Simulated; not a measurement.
Y started on a Pb site and a Te vacancy, 7.20 Å apart on the ideal sites in rocksalt PbTe, 63 atoms, charge +1

All numbers come from an electronic-structure code (PAW, plane waves, no spin–orbit coupling) at the single k point (¼, ¼, ¼) without its symmetry partners. The atoms were relaxed with PBEsol in a fixed cell; other functionals are single points on those atoms unless said otherwise. The valence top and gap of the host come from its small cell on a dense mesh, with the band extrema sought between the mesh points, lined up by the mean potential, PBEsol gap 0.64 eV, r²SCAN gap 0.99 eV. The charge correction uses an assumed dielectric constant of 400.

Relaxed structure:

```
Te Pb Y
1.0
    12.88000    0.00000    0.00000
     0.00000   12.88000    0.00000
     0.00000    0.00000   12.88000
Te Pb Y
31 31 1
Direct
  0.25131 0.00100 0.00143
  0.25068 0.50059 0.00097
  0.25855 0.50421 0.50119
  0.75060 0.00003 0.00128
  0.74973 0.00106 0.50167
  0.74909 0.50008 0.00010
  0.74072 0.50092 0.49997
  0.00036 0.24924 0.99979
  0.00439 0.24607 0.49970
  0.99945 0.74901 0.99742
  0.99841 0.74730 0.49735
  0.50049 0.25118 0.00231
  0.50406 0.26026 0.50222
  0.49937 0.74933 0.00005
  0.49693 0.74317 0.49997
  0.99635 0.99706 0.24766
  0.00363 0.00004 0.74469
  0.99875 0.49716 0.25025
  0.00032 0.50012 0.74835
  0.49469 0.99930 0.25472
  0.50314 0.00139 0.75288
  0.49860 0.49928 0.26040
  0.50024 0.50118 0.74204
  0.24902 0.24501 0.25392
  0.25195 0.25334 0.75316
  0.24741 0.74654 0.24729
  0.25038 0.75350 0.74483
  0.74901 0.24894 0.25110
  0.75175 0.25113 0.75107
  0.74730 0.74889 0.24984
  0.75028 0.75092 0.74969
  0.00127 0.99797 0.99365
  0.03149 0.98918 0.48881
  0.99950 0.49755 0.99765
  0.00159 0.49393 0.49825
  0.50030 0.99964 0.00354
  0.50940 0.00266 0.50402
  0.49931 0.49983 0.00064
  0.24932 0.24927 0.00310
  0.25413 0.26004 0.50375
  0.24785 0.75159 0.99359
  0.23872 0.77863 0.48888
  0.75057 0.24877 0.00054
  0.75520 0.24996 0.50075
  0.74865 0.75050 0.99850
  0.74590 0.75215 0.49890
  0.23847 0.98885 0.27163
  0.25300 0.00331 0.75684
  0.24646 0.49355 0.24952
  0.24938 0.50362 0.75095
  0.74435 0.99788 0.25103
  0.75446 0.00087 0.75142
  0.74788 0.49750 0.24907
  0.75146 0.50082 0.75105
  0.99769 0.24543 0.24788
  0.00158 0.24837 0.74932
  0.99428 0.74482 0.24394
  0.99961 0.74993 0.74704
  0.49777 0.24686 0.25016
  0.50159 0.25026 0.75277
  0.49643 0.74912 0.24907
  0.49942 0.75251 0.75003
  0.49971 0.50012 0.50129
```

Chemical potentials μ are those of reference phases of the elements at zero temperature by the same functional (the usual solids, diamond for C, grey Sn, and the molecules H2, N2, O2, F2, Cl2, Br2 and S8).

```tsv
functional	E(defect) − E(host) − Σ nμ + q·E_VBM (eV)	monopole (eV)	alignment (eV)	formation energy at E_F = VBM (eV)	moment (μB)	wall time, shared host
PBEsol	-0.90	0.00	-0.17	-1.07	0 (no spin)	26 s on NVIDIA H100 (relaxation)
r²SCAN	-1.17	0.00	-0.17	-1.34	0 (no spin)	14 s on NVIDIA H100
```

Question: How does the monopole term follow by hand for this cubic cell?

Answer: q²·α·e²/(4πε₀)/(2εL) with the Madelung constant α = 2.837 and e²/4πε₀ = 14.40 eV·Å: 1 × 2.837 × 14.40 / (2 × 400 × 12.880) = 0.00 eV.

r²SCAN one-electron levels near the gap (the ten most localised at most), from the host's valence top, not corrected for the charge's images:

| level (eV) | spin | filling | atoms sharing it | element of the atom with most weight |
| --- | --- | --- | --- | --- |
| -0.27 | both | 2.00 | 39.1 | spread |
| 0.12 | both | 2.00 | 11.2 | Pb |

All elements are taken at their own reference at once; growth conditions shift these energies, within the limits that competing phases set.

One k point and a cell of this size can leave errors of several tenths of an eV in such numbers.
